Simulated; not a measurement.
Theory: DFT PBE, scalar-relativistic, plane waves, PAW. Cutoff 420 eV, Γ-centred meshes of about 0.25 Å⁻¹ or finer for metals and 0.3 Å⁻¹ for insulators (2π included), Gaussian smearing. No spin polarisation.

All energies are static (0 K, no zero-point motion).

Compare these two cells of MgCd3Se3, each relaxed at this level.

A.

```
Mg Cd Se
1.0
     4.15110    0.00000    0.00000
     0.00000    4.15769    0.00000
     0.00000    0.00000   11.38292
Mg Cd Se
1 3 3
Direct
  0.50000 0.50000 0.28628
  0.00000 0.00000 0.56644
  0.00000 0.00000 0.99695
  0.50000 0.50000 0.86568
  0.00000 0.50000 0.42039
  0.50000 0.00000 0.15158
  0.50000 0.00000 0.71266
```

B.

```
Mg Cd Se
1.0
     3.92846    0.00000    0.00000
     0.00000    3.92846    0.00000
     0.00000    0.00000   12.96551
Mg Cd Se
1 3 3
Direct
  0.50000 0.50000 0.50000
  0.00000 0.00000 0.71409
  0.00000 0.00000 0.28591
  0.50000 0.50000 0.00000
  0.50000 0.50000 0.72399
  0.50000 0.50000 0.27601
  0.00000 0.00000 0.50000
```

Question: Which is lower in energy, and by how much?

Answer: A is lower, by 76 meV/atom. A has space group Pmm2 (No. 25), 28.1 Å³/atom and no gap on its mesh; B has space group P4/mmm (No. 123), 28.6 Å³/atom and no gap. Counting Se atoms around Cd and Mg (those within 1.25 times the shortest such distance or 1.15 times the sum of covalent radii, 1.27 where that leaves under three; the shortest distance is added where it exceeds 1.18 times the sum of covalent radii; a slash parts the counts of unlike sites), A has Mg 4, Cd 2/4 and B has Mg 6, Cd 2 from 3.6 Å/5. In A, Mg is surrounded by 4 Se at 2.58 Å; around Cd on its first site lie 4 Se at 2.66 Å; Se on its first site has 2 Mg at 2.58 Å and 2 Cd at 2.66 Å; 4 more sites not described. In B, Mg is surrounded by 6 Se at 2.78–2.90 Å; Cd on a site of symmetry 4mm is surrounded by 5 Se at 2.78 Å; around Se on a site of symmetry 4mm lie 4 Cd at 2.78 Å, 1 Mg at 2.90 Å and 1 Cd at 3.58 Å; 2 more sites not described. Both come from trial cells of a structure search, whose lowest cell (P3m1, 27.1 Å³/atom) lies 49 meV/atom below the lower of the two.

The zero gap of Pmm2, P4/mmm may come from the functional, which often closes small gaps, or the cell may be a true semimetal. Cells relaxed within their symmetry can be saddle points. Some structure types and database cells were kept out of the candidates from the start, so a known form may be missing.

Time and hardware: 3 of the runs behind this (PBE cell relaxation; inputs of 7 atoms) took 3.4 to 6.7 min of wall time each, on one thread of Intel Xeon Platinum 8259CL (Skylake/Cascade Lake). Launch command: `dft run input.yaml --threads 1 --pin off --max-ram 2560MiB --backend cpu --events-out ev --progress --plain --runs-dir out`. The hosts were shared, so the times are rough. The program was a development build.
